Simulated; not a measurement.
# Two states of GdAl₃Pd₂

```xyz
6
Lattice="5.4630 -0.0599 0.1027 -2.7834 4.8070 -0.0322 0.0798 0.0172 4.1501" Properties=species:S:1:pos:R:3 pbc="T T T"
Gd   -2.1859    4.5067    3.8944
Pd    0.0267    3.1742    3.9689
Pd    2.5770    1.5947    4.1520
Al    0.0635    4.6448    2.2241
Al    1.3873    2.0732    2.0534
Al    3.8431    2.1558    2.4257
```

Single point with PBE. Cutoff 420 eV, PAW datasets, 4×4×4 (shifted by 0.5, 0.5, 0 steps) k mesh, gaussian filling (width 0.0189 eV).

State A: no moments (no spin polarisation). State B: Gd1 up (collinear spin).

**Question.** Compare the two self-consistent states.

**Answer.** State B is lower by 1238.0 meV an atom at zero smearing.

| state | free energy (meV/atom) | largest moment in a small sphere (μB) | net moment (μB/cell) | gap on mesh (eV) | pressure (GPa) | largest force (eV/Å) |
| --- | --- | --- | --- | --- | --- | --- |
| A | 1237.9 | 0.00 | 0.00 | metal | 13.9 | 4.81 |
| B | 0.0 | 6.90 | 7.23 | metal | 14.5 | 5.20 |

Origin: a strained cell with displaced atoms, so it need not be a known compound. Caveats: the k mesh is coarse if the cell is a metal; atoms or cell far from equilibrium; f shells without a U or exact exchange are poorly placed; open f shell without moments.

Of two timed runs behind this (inputs of 6 atoms), the shorter took 2.6 min of wall time and the longer 2.7 min, on one thread (processor not recorded). The program was a development build.
